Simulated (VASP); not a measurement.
Write the native input for VASP 6.6.1 that does the following.

| Item | Value |
| --- | --- |
| Task | single point |
| Functional | PBE |
| Potentials or basis | VASP PAW PBE potentials, release 64 (Se, Te, Cd) |
| Cutoff | 520 eV |
| k mesh | 6 × 6 × 4 |
| Occupations | fermi-dirac, width 0.02 eV |
| Spin | no spin polarisation |
| Dipole correction | no |
| Further INCAR settings | ALGO = Normal; EDIFF = 1e-06; NBANDS = 26 |

The structure of Cd2TeSe lies in POSCAR:

```
Cd2TeSe
1.0
    4.4889654495      0.0000000000      0.0000000000
   -2.2444827247      3.8875581160      0.0000000000
    0.0000000000      0.0000000000      7.7264959390
Se Te Cd
1 1 2
Direct
    0.6666666667      0.3333333333     -0.0024288406
    0.3333333333      0.6666666667      0.4938952079
    0.6666666667      0.3333333333      0.6442493864
    0.3333333333      0.6666666667      0.1142842465
```

The cell was built by a generator and needn't be a form met in nature.

The cell isn't the ideal one: uniaxial_z strain +5.2%.

The input as run:

INCAR

```
SYSTEM = Cd2TeSe
PREC = Accurate
ENCUT = 520
EDIFF = 1E-6
ISMEAR = -1
SIGMA = 0.02
LREAL = .False.
LASPH = .True.
NELM = 100
ALGO = Normal
ISIF = 2
LWAVE = .False.
LCHARG = .False.
GGA = PE
NBANDS = 26
```

KPOINTS

```
regular mesh
0
Gamma
  6 6 4
  0 0 0
```

Potentials or basis: VASP PAW PBE potentials, release 64 (Se, Te, Cd).

Command:

```sh
$ cat potpaw_PBE.64/Se/POTCAR potpaw_PBE.64/Te/POTCAR potpaw_PBE.64/Cd/POTCAR > POTCAR
$ mpirun -np 1 vasp_std > vasp.out
```

It gave:

* Pressure: -0.7 GPa
* Largest force: 0.028 eV/Å
* Band gap on the k mesh: none (metal or under the smearing width)

Run time: 63 s on 1 thread of Intel(R) Xeon(R) Platinum 8259CL CPU @ 2.50GHz (Skylake/Cascade Lake), on a shared host, peak memory 0.31 GiB.
